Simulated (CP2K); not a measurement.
AgPd:

```xyz
2
Lattice="2.8426 0.0000 0.0000 0.0000 2.8426 0.0000 0.0000 0.0000 4.0745" Properties=species:S:1:pos:R:3 pbc="T T T"
Ag    1.4213    1.4213    2.0373
Pd    0.0000    0.0000    0.0000
```

The cell was built by a generator and needn't be a form met in nature.

Base run:

* Program: CP2K 2026.2
* Functional: PW91
* Potentials or basis: POTENTIAL_UZH Ag GTH-PBE-q11, Pd GTH-PBE-q18; TZVP-MOLOPT-PBE-GTH basis
* Density cutoff: 10204 eV
* k mesh: 9 × 9 × 7
* Occupations: fermi-dirac, width 0.05 eV
* Spin: no spin polarisation

Its results: band gap on the k mesh none (metal or under the smearing width); pressure 0.7 GPa.

Task: The run is repeated on the same cell with these changes: functional from PW91 to HLE17. What comes out?

Result: Band gap on the k mesh none (metal or under the smearing width); pressure -8.1 GPa.

Caveats: the potentials were made for another functional, which shifts forces and pressure; the basis of atomic orbitals isn't converged, which shifts pressures, moduli and gaps; the potentials were made for a functional far from this one (some runs).

Of two timed runs behind this (inputs of 2 atoms), the shorter needed 80 s of wall time and the longer 3.3 min, on one thread of Arm Neoverse V2. Launch command: `OMP_NUM_THREADS=1 cp2k.psmp -i agpd_charges.inp -o agpd_charges.out`. The hosts were shared with other jobs, which can slow a run.
